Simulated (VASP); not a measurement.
# GaSb (Imm2) in VASP: further runs

One crystal, GaSb, is run at these levels: LDA; tasks: single point.

Everything below comes from runs of VASP 6.6.1. Logs are shortened: lines on timing, memory, paths and dates and some standing lists are left out, and cuts for length are marked.

## (1) Starting point

Symmetry: Imm2, No. 44, orthorhombic system. The conventional cell has a = 4.235 Å, b = 4.303 Å, c = 5.989 Å, α = 90.00°, β = 90.00°, γ = 90.00°. Ga (site symmetry mm2) has 4 Sb at 2.60 to 2.61 Å as nearest neighbours. Sb (site symmetry mm2) has 4 Ga at 2.60 to 2.61 Å as nearest neighbours.

The cell was built by a generator and isn't the measured one.

## (2) Single point, LDA

INCAR reads:

```
SYSTEM = GaSb
PREC     = Accurate       ! precision mode
ENCUT    = 520            ! plane-wave cutoff, eV
EDIFF    = 1E-6           ! SCF threshold, eV
ISMEAR   = 0              ! smearing method
SIGMA    = 0.01           ! smearing width, eV
LREAL    = .False.        ! projectors in reciprocal space
LASPH    = .True.         ! aspherical terms in the spheres
NELM     = 100            ! most SCF steps
ALGO     = Fast           ! electronic algorithm
ISIF     = 2              ! what is computed and relaxed
LWAVE    = .False.        ! write WAVECAR
LCHARG   = .False.        ! write CHGCAR
NBANDS   = 16             ! bands
```

KPOINTS reads:

```
regular mesh
0
Gamma
  10 10 10
  0 0 0
```

POSCAR reads:

```
GaSb
1.0
    0.0241968766      3.0185603497      2.9943634731
    3.0185603497      0.0241968766      2.9943634731
    3.0427572262      3.0427572262     -0.0000000001
Ga Sb
1 1
Direct
    0.0012413148      0.0012413148     -0.0012413148
    0.2487586852      0.2487586852      0.2512413148
```

Potentials or basis: VASP PAW LDA potentials, release 64 (Ga_d, Sb).

The run is started by

```sh
$ cat potpaw_LDA.64/Ga_d/POTCAR potpaw_LDA.64/Sb/POTCAR > POTCAR
$ mpirun -np 1 vasp_std > vasp.out
```

OUTCAR:

```text
SYSTEM = GaSb
   PREC = Accurate
   ENCUT = 520
   EDIFF = 1E-6
   ISMEAR = 0
   LREAL = .False.
   LASPH = .True.
   NELM = 100
   ISIF = 2

 ion  position               nearest neighbor table
   1  0.001  0.001  0.999-   2 2.60   2 2.60   2 2.61   2 2.61
   2  0.249  0.249  0.251-   1 2.60   1 2.60   1 2.61   1 2.61

  LATTYP: Found a body centered orthorhombic cell.
 ALAT       =     4.2346694343
 B/A-ratio  =     1.0161616162
 C/A-ratio  =     1.4142135624

  Lattice vectors:

 A1 = (   3.0185603496,   0.0241968765,  -2.9943634732)
 A2 = (  -3.0185603497,  -0.0241968766,  -2.9943634731)
 A3 = (   0.0241968766,   3.0185603497,   2.9943634731)

Analysis of symmetry for initial positions (statically):
=====================================================================
 Subroutine PRICEL returns:
 Original cell was already a primitive cell.

 Routine SETGRP: Setting up the symmetry group for a
 body centered orthorhombic supercell.

 Subroutine GETGRP returns: Found  4 space group operations
 (whereof  4 operations were pure point group operations)
 out of a pool of  8 trial point group operations.

The static configuration has the point symmetry C_2v.

Analysis of symmetry for dynamics (positions and initial velocities):
=====================================================================
 Subroutine PRICEL returns:
 Original cell was already a primitive cell.

 Routine SETGRP: Setting up the symmetry group for a
 body centered orthorhombic supercell.

 Subroutine GETGRP returns: Found  4 space group operations
 (whereof  4 operations were pure point group operations)
 out of a pool of  8 trial point group operations.

The dynamic configuration has the point symmetry C_2v.

 Subroutine INISYM returns: Found  4 space group operations
 (whereof  4 operations are pure point group operations),
 and found     1 'primitive' translations

----------------------------------------------------------------------------------------

                                     Primitive cell

  volume of cell :      54.5640

  direct lattice vectors                    reciprocal lattice vectors
     0.024196877  3.018560350  2.994363473    -0.166980396  0.166980397  0.166980396
     3.018560350  0.024196877  2.994363473     0.166980397 -0.166980396  0.166980396
     3.042757226  3.042757226 -0.000000000     0.164324645  0.164324645 -0.166980397

  length of vectors
     4.251882487  4.251882487  4.303108536     0.289218531  0.289218531  0.286160148
[... 81 lines left out ...]
   EDIFF  = 0.1E-05   stopping-criterion for ELM
   LREAL  =      F    real-space projection
   EDIFFG = 0.1E-04   stopping-criterion for IOM
   NSW    =      0    number of steps for IOM
   IBRION =     -1    ionic relax: 0-MD 1-quasi-New 2-CG
   NFREE  =      0    steps in history (QN), initial steepest desc. (CG)
   ISIF   =      2    stress and relaxation
   ISYM   =      2    0-nonsym 1-usesym 2-fastsym
   POTIM  = 0.5000    time-step for ionic-motion
   TEBEG  =    0.0;   TEEND  =   0.0 temperature during run
   PSTRESS=    0.0 pullay stress
   NELECT =      18.0000    total number of electrons
   NUPDOWN=      -1.0000    fix difference up-down
   EMIN   =  10.00;   EMAX   =-10.00  energy-range for DOS
   EFERMI =   0.00;   METHOD = LEGACY
   ISMEAR =     0;   SIGMA  =   0.01  broadening in eV -4-tet -1-fermi 0-gaus
   EFERMI_NEDOS =   21; number of points for ismear=-14 and -15
   IALGO  =     68    algorithm
   IMIX   =      4    mixing-type and parameters
     AMIX     =   0.40;   BMIX     =  1.00
     AMIX_MAG =   1.60;   BMIX_MAG =  1.00
  volume/ion in A,a.u.               =      27.28       184.11
  Fermi-wavevector in a.u.,A,eV,Ry     =   1.131176  2.137613 17.409462  1.279559
  Thomas-Fermi vector in A             =   2.267874
   LORBIT       =      0    0 simple, 1 ext, 2 COOP (PROOUT), +10 PAW based schemes
   GGA     = CA    functional components
   LHFCALC =     F    Hartree Fock is set to
   AEXX    =    0.0000 exact exchange contribution
   IVDW    =     0    specifies the selected vdW correction
   LEPSILON=     F    determine dielectric tensor
   LRPA    =     F    only Hartree local field effects (RPA)
 non-spin polarized calculation
 RMM-DIIS sequential band-by-band and
 Gauss-broadening in eV      SIGMA  =   0.01
  energy-cutoff  :      520.00
  volume of cell :       54.56
 maximum number of plane-waves:      1482
   NGX = 15   NGY = 15   NGZ = 17

 number of electron      17.9999999 magnetization

 Free energy of the ion-electron system (eV)
  ---------------------------------------------------
  ext. energy  EPLUGINS =         0.00000000
  ---------------------------------------------------
  free energy    TOTEN  =        -8.66713442 eV

  energy without entropy =       -8.66713442  energy(sigma->0) =       -8.66713442

 E-fermi :   5.3173     XC(G=0):  -9.6048

 val. band max:        5.2401497312   @ k =   0.0000   0.0000   0.0000
 cond. band min:       5.4099910072   @ k =   0.0000   0.0000   0.0000
 fundamental gap:      0.1698412760
 Fermi energy:         5.3172673312

 k-point     1 :       0.0000    0.0000    0.0000
  band No.  band energies     occupation
      1     -10.0595      2.00000
      2     -10.0591      2.00000
      3     -10.0584      2.00000
      4     -10.0024      2.00000
      5     -10.0017      2.00000
      6      -6.6727      2.00000
[... 433 lines left out ...]
      3     -10.0366      2.00000
      4     -10.0129      2.00000
      5      -9.9984      2.00000
      6      -4.9445      2.00000
[... 8 lines left out ...]
     15      15.5352      0.00000
     16      15.7854      0.00000

 [... further k-points ...]

------------------------ aborting loop because EDIFF is reached ----------------------------------------

  FORCE on cell =-STRESS in cart. coord.  units (eV):
  Direction    XX          YY          ZZ          XY          YZ          ZX
  --------------------------------------------------------------------------------------
  -------------------------------------------------------------------------------------
  Total        0.2958571      0.2958571      0.4182770     -0.2336413      0.0000000      0.0000000
  in kB        8.6873296      8.6873296     12.2819757     -6.8604707      0.0000000      0.0000000
  external PRESSURE =       9.8855450 kB  Pullay stress =       0.0000000 kB

 VOLUME and BASIS-vectors are now :
 -----------------------------------------------------------------------------
  energy-cutoff  :      520.00
  volume of cell :       54.56
      direct lattice vectors                 reciprocal lattice vectors
     0.024196877  3.018560350  2.994363473    -0.166980396  0.166980397  0.166980396
     3.018560350  0.024196877  2.994363473     0.166980397 -0.166980396  0.166980396
     3.042757226  3.042757226 -0.000000000     0.164324645  0.164324645 -0.166980397

 POSITION                                       TOTAL-FORCE (eV/Angst)
 -----------------------------------------------------------------------------------
      3.04276      3.04276      0.00743         0.000000      0.000000      0.000238
      1.52138      1.52138      1.48975        -0.000000     -0.000000     -0.000238
 -----------------------------------------------------------------------------------
    total drift:                                0.000000      0.000000      0.000117

  FREE ENERGIE OF THE ION-ELECTRON SYSTEM (eV)
  ---------------------------------------------------
  free  energy   TOTEN  =        -8.6671344238 eV

  energy  without entropy=       -8.6671344238  energy(sigma->0) =       -8.66713442
```

stdout:

```text
POSCAR found type information on POSCAR GaSb
 POSCAR found :  2 types and       2 ions
 scaLAPACK will be used
 LDA part: xc-table for (Slater(with rela. corr.)+CA(PZ))
 , standard interpolation
 POSCAR, INCAR and KPOINTS ok, starting setup
 FFT: planning ... GRIDC
 FFT: planning ... GRID_SOFT
 FFT: planning ... GRID
 WAVECAR not read
 entering main loop
```

Wall time 44 s (1 thread of Intel Xeon 6975P-C (Granite Rapids), shared host); peak memory 0.27 GiB.

What came out:

```
Free energy            : -8.6671 eV
Pressure               : 1.0 GPa
Band gap on the k mesh : 0.17 eV, direct
```

Levels at points of the mesh, in eV from the valence-band top:
```
           k point  band 6  band 7  band 8  band 9  band 10  band 11  band 12  band 13
(0.00, 0.00, 0.00)  -11.91   -0.14   -0.03    0.00     0.17     2.62     2.67     2.76
(0.50, 0.00, 0.00)  -10.13   -6.69   -1.38   -1.27     0.27     3.59     3.67     6.19
(0.50, 0.50, 0.00)   -9.25   -7.10   -2.92   -2.74     0.64     1.03     8.79     8.88
(0.00, 0.00, 0.50)  -10.20   -6.71   -1.25   -1.24     0.42     3.69     3.70     6.27
(0.50, 0.00, 0.50)   -9.28   -7.14   -2.79   -2.78     0.75     1.04     8.81     8.81
```

Caveat: spin-orbit coupling is left out, which moves the levels of the heavy elements.

## (3) Single point, LDA

INCAR reads:

```
PREC = Accurate ; ENCUT = 520
EDIFF = 1E-7 ; ISMEAR = 0
SIGMA = 0.01 ; LREAL = False
LASPH = True ; NELM = 100
ALGO = Fast ; ISIF = 2
LWAVE = False ; LCHARG = True
GGA = CA ; LELF = True
LVHAR = True ; NBANDS = 16
```

KPOINTS reads:

```
regular mesh
0
Gamma
  10 10 10
```

POSCAR is that of step 2.

Potentials or basis: VASP PAW LDA potentials, release 64 (Ga_d, Sb).

The run is started by

```sh
$ cat potpaw_LDA.64/Ga_d/POTCAR potpaw_LDA.64/Sb/POTCAR > POTCAR
$ mpirun -np 1 vasp_std > vasp.out
```

It took 49 s on 1 thread of Intel Xeon 6975P-C (Granite Rapids), shared host; peak memory 0.27 GiB.

Results (log left out):

| Property | Result |
| --- | --- |
| Free energy | -8.6671 eV |
| Pressure | 1.0 GPa |
| Band gap on the k mesh | 0.17 eV, direct |

Stress tensor (GPa, compression positive):
```
 0.87 -0.69  0.00
-0.69  0.87  0.00
 0.00  0.00  1.23
```

Levels at points of the mesh, in eV from the valence-band top:
```tsv
k point	band 5	band 6	band 7	band 8	band 9	band 10	band 11	band 12	band 13	band 14
(0.00, 0.00, 0.00)	-15.24	-11.91	-0.14	-0.03	0.00	0.17	2.62	2.67	2.76	5.61
(0.50, 0.00, 0.00)	-15.24	-10.13	-6.69	-1.38	-1.27	0.27	3.59	3.67	6.19	9.47
(0.50, 0.50, 0.00)	-15.24	-9.25	-7.10	-2.92	-2.74	0.64	1.03	8.79	8.88	10.28
(0.00, 0.00, 0.50)	-15.24	-10.20	-6.71	-1.25	-1.24	0.42	3.69	3.70	6.27	9.31
(0.50, 0.00, 0.50)	-15.24	-9.28	-7.14	-2.79	-2.78	0.75	1.04	8.81	8.81	10.26
```

Caveat: spin-orbit coupling is left out, which moves the levels of the heavy elements. As with any semilocal functional, this LDA gap is likely too small.
